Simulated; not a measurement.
**Structures of Ca3Bi: which is lowest?**

Plane-wave DFT with scalar-relativistic PAW potentials, cutoff 420 eV, Γ-centred meshes chosen by cell and gap, Gaussian smearing with energies taken to zero width. Every cell was relaxed (cell and atoms) in a run of its own, within the symmetry of its start. Functional: PBE.

Relaxed structures (starts from databases or built by putting these elements on another compound's sites):
A. Fm-3m, 4 atoms in the computed cell, a = 8.251 Å; sites (symmetry × multiplicity) Ca -43m × 8 + m-3m × 4, Bi m-3m × 4; start: built
B. P6_3/mmc, 8 atoms in the computed cell, a = 5.664 Å, c = 10.325 Å; sites (symmetry × multiplicity) Ca -6m2 × 2 + 3m. × 4, Bi -6m2 × 2; start: built
C. Pm-3m, 4 atoms in the computed cell, a = 5.112 Å; sites (symmetry × multiplicity) Ca 4/mm.m × 3, Bi m-3m × 1; start: built

**Question.** Rank them by energy. Could pressure change the order?

**Answer.**
| structure | group | E − E(lowest) (meV/atom) | V (Å³/atom) | gap on mesh (eV) |
| --- | --- | --- | --- | --- |
| C | Pm-3m | 0.0 | 33.39 | 0.00 |
| B | P6_3/mmc | 109 | 35.86 | 0.00 |
| A | Fm-3m | 183 | 35.10 | 0.00 |

C is lowest, 109 meV/atom under B. The lowest is also the densest of these, so pressure wouldn't bring one of the others in at first order. Other structures may lie lower than all of these, and vibrations aren't counted.

Spin-orbit coupling is left out, which matters for the bands of heavy elements. For Tl, Pb and Bi spin-orbit coupling shifts energies too.

Timing: 3 timed runs behind this (PBE cell relaxation; inputs of 4 to 8 atoms) took 29 s to 3.9 min of wall time each, on one thread of AMD EPYC 7R43 (Zen 3). Launch command: `dft run input.yaml --threads 1 --pin off --max-ram 2560MiB --backend cpu --events-out ev --progress --plain --runs-dir out`. The hosts were shared, and the program was a development build.
